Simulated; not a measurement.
## LaSe with hamiltonian.hubbard, scf.max_iter changed

All numbers are calculated (PBE, no spin polarisation, no spin-orbit coupling; PAW set soft_2, 420 eV, k-mesh 2×2×2), not measured. These are the settings of the reference run.

Cell:

```
cell
1.0
     8.2388    0.0000    0.0000
     0.0000    8.2388    0.0000
     0.0000    0.0000    8.2388
La Se
9 9
Direct
  0.0865 0.7102 0.1112
  0.8242 0.4842 0.6767
  0.2743 0.9228 0.5063
  0.5951 0.7388 0.2535
  0.3187 0.4743 0.6791
  0.0713 0.2322 0.2738
  0.5865 0.2430 0.2698
  0.0908 0.0750 0.8353
  0.6054 0.0477 0.8109
  0.3198 0.5058 0.3199
  0.8502 0.5100 0.3203
  0.5674 0.3887 0.9277
  0.0623 0.3978 0.9447
  0.0684 0.7407 0.7200
  0.3307 0.9911 0.1295
  0.5662 0.7387 0.6111
  0.8433 0.1281 0.5521
  0.8330 0.9876 0.0983
```

The reference run of this cell is solved again as a single point with these keys changed:

| key | reference run | changed run |
| --- | --- | --- |
| hamiltonian.hubbard | not typed | {sites: [{species: La, l: f, u_eff: 20.0}]} |
| scf.max_iter | not typed | 60 |

Q: Does this change matter?

A: 

```
            quantity  reference run  changed run
      pressure (GPa)            0.7          3.3
largest force (eV/Å)           0.48         0.67
gap on the mesh (eV)           0.00         0.00
```

The Hamiltonian isn't the same, so energies aren't compared. It took 14 iterations. The change was made on purpose as a fault (an enormous or negative U); the changed values aren't properties of LaSe.

Caveats: a single point, atoms not relaxed again; a change of U can also leave the f or d shell in another state.

Timing: 4 timed runs behind this (inputs of 2 to 18 atoms) took 2.2 to 40 s of wall time each, on 8 threads of Arm Neoverse V1. For example: PBE cell relaxation (2 runs, 2 to 18 atoms), 2.2 to 40 s each; PBE single point (18 atoms), 33 s. Launch command: `dft run input.yaml --threads 8 --pin off --max-ram 14336MiB --backend cpu --events-out ev --progress --plain --runs-dir out`. Each time covers all that its run computed. The hosts were shared, so the times are rough. The program was a development build.
